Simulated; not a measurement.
NaCl built on the NiAs prototype at its r2SCAN geometry, run in a PAW code at 2 levels of theory. These are computed values for a spin-unpolarised cell that may be hypothetical; none is a measurement.

The HSE06 input:
```yaml
crystal:
  lattice:
    - [3.8922714912, 0.0, 0.0]
    - [-1.9461357456, 3.3708059898, 0.0]
    - [0.0, 0.0, 6.7368163433]
  atoms:
    - { symbol: Na, position: [0.0, 0.0, 0.0] }
    - { symbol: Na, position: [0.0, 0.0, 0.5] }
    - { symbol: Cl, position: [0.3333333333, 0.6666666667, 0.25] }
    - { symbol: Cl, position: [0.6666666667, 0.3333333333, 0.75] }
kpoints:
  mp_grid: { grid: [6, 6, 4] }
  band_path:
    path:
      - [0.0, 0.0, 0.0]
      - [0.5, 0.0, 0.0]
      - [0.3333333333, 0.3333333333, 0.0]
      - [0.0, 0.0, 0.5]
      - [0.5, 0.0, 0.5]
      - [0.3333333333, 0.3333333333, 0.5]
    npoints: 1
hamiltonian:
  xc: hse06
scf:
  occupations: { method: fixed }
  n_extra_bands: 5
output:
  forces: true
  stress: true
  eigenvalues: true
  write_density: true
  write_potential: true
  elf: true
  volumetric_format: npy
```

Main results, then, where recorded, the levels near the gap in eV from the Fermi energy (columns number the bands from 0), one row a point of the path (Γ, M, K, A, L, H):
```
Crystal: 4 atoms, lattice volume = 88.388 Å³
Symmetry: 24 space group operations
Space group: P63/mmc (ITA 194)
```
```
Basis set: ecut = 420 eV, 1727 PW (Γ)
k-points: 21 of 144
SCF 1 stopped early in 2 iterations: F = -5138.989820 eV  dr2 = 8.99e-6
Exchange kernel: α = 0.2500, screened, ω = 0.2079 Å⁻¹, Wigner–Seitz truncation, v(0) = 1046.6985 eV·Å³, q-mesh 6×6×4
SCF 2 stopped early in 5 iterations: F = -5140.887851 eV  dr2 = 1.80e-6
hybrid outer 1: dexx = +3.764e-3 eV, tail = 1.54e-5 eV
SCF 3 converged in 3 iterations: F = -5140.887743 eV  dr2 = 5.13e-9
hybrid outer 2: dexx = +1.796e-7 eV, tail = 1.53e-8 eV, Δε = 2.56e-3 eV
Free energy (F): -5140.887743 eV
Fermi energy:    0.310795 eV
--- Stress (GPa, compression-positive) ---
        0.644902       0.000000       0.000000
        0.000000       0.644902       0.000000
        0.000000       0.000000       0.668447
  P = ⅓ Tr σ = 0.6528 GPa (6.528 kbar)
```
```tsv
band_12	band_13	band_14	band_15	band_16	band_17	band_18
-0.234	-0.234	0.000	0.000	6.448	8.728	11.632
-1.181	-0.685	-0.624	-0.344	9.063	9.343	9.667
-1.317	-1.061	-0.887	-0.887	9.943	10.531	10.531
-0.119	-0.119	-0.119	-0.119	7.950	7.950	11.194
-0.703	-0.703	-0.488	-0.488	8.905	8.905	10.318
-1.391	-1.391	-0.544	-0.544	9.774	9.774	10.899
```

With HSE06 the gap is 6.45 eV and direct, at Γ.

**Question.** In the first input these blocks are replaced (the band path and keys that only write files left aside):
```yaml
hamiltonian:
  xc: r2scan0
```
What comes out?

**Answer.**
```
Basis set: ecut = 500 eV, 2251 PW (Γ)
k-points: 21 of 144
SCF 1 stopped early in 2 iterations: F = -5152.544674 eV  dr2 = 1.58e-3
SCF 2 stopped early in 5 iterations: F = -5151.738343 eV  dr2 = 5.03e-7
hybrid outer 1: dexx = +1.324e-3 eV, tail = 1.08e-5 eV
SCF 3 converged in 4 iterations: F = -5151.738380 eV  dr2 = 6.54e-10
hybrid outer 2: dexx = +8.974e-8 eV, tail = 3.84e-9 eV, Δε = 1.95e-3 eV
Free energy (F): -5151.738380 eV
Fermi energy:    -0.354151 eV
--- Stress (GPa, compression-positive) ---
       -0.200612       0.000000       0.000000
        0.000000      -0.200612       0.000000
        0.000000       0.000000      -0.209773
  P = ⅓ Tr σ = -0.2037 GPa (-2.037 kbar)
```
```tsv
band_12	band_13	band_14	band_15	band_16	band_17	band_18
-0.244	-0.243	0.000	0.000	7.622	9.853	12.785
-1.219	-0.706	-0.645	-0.357	10.191	10.480	10.891
-1.362	-1.091	-0.917	-0.917	11.215	11.671	11.671
-0.125	-0.125	-0.125	-0.125	9.144	9.144	12.363
-0.726	-0.726	-0.505	-0.505	10.083	10.083	11.427
-1.420	-1.420	-0.564	-0.564	10.896	10.896	12.227
```
The r2SCAN0 gap is direct at Γ: 7.62 eV. The mean stress, -0.2 GPa, is small, and the program warns that its thresholds are loose for a hybrid's stress.

Totals of different functionals can't be compared.

The meshes of the hybrids are coarse, so their gaps aren't converged to the digits shown.

Timing: 5 timed runs behind this (inputs of 4 atoms) took 4.5 to 97 s of wall time each (median 16 s), on 2 threads of Arm Neoverse V1. For example: r2SCAN relaxation, 9.9 s; HSE06 single point, 75 s; r2SCAN0 single point, 97 s. Launch command: `dft run input.yaml --threads 2 --pin off --max-ram 2211MiB --backend cpu --events-out ev --progress --plain --runs-dir out`. This isn't a like-for-like benchmark. The hosts were shared with other jobs. The program was a development build.
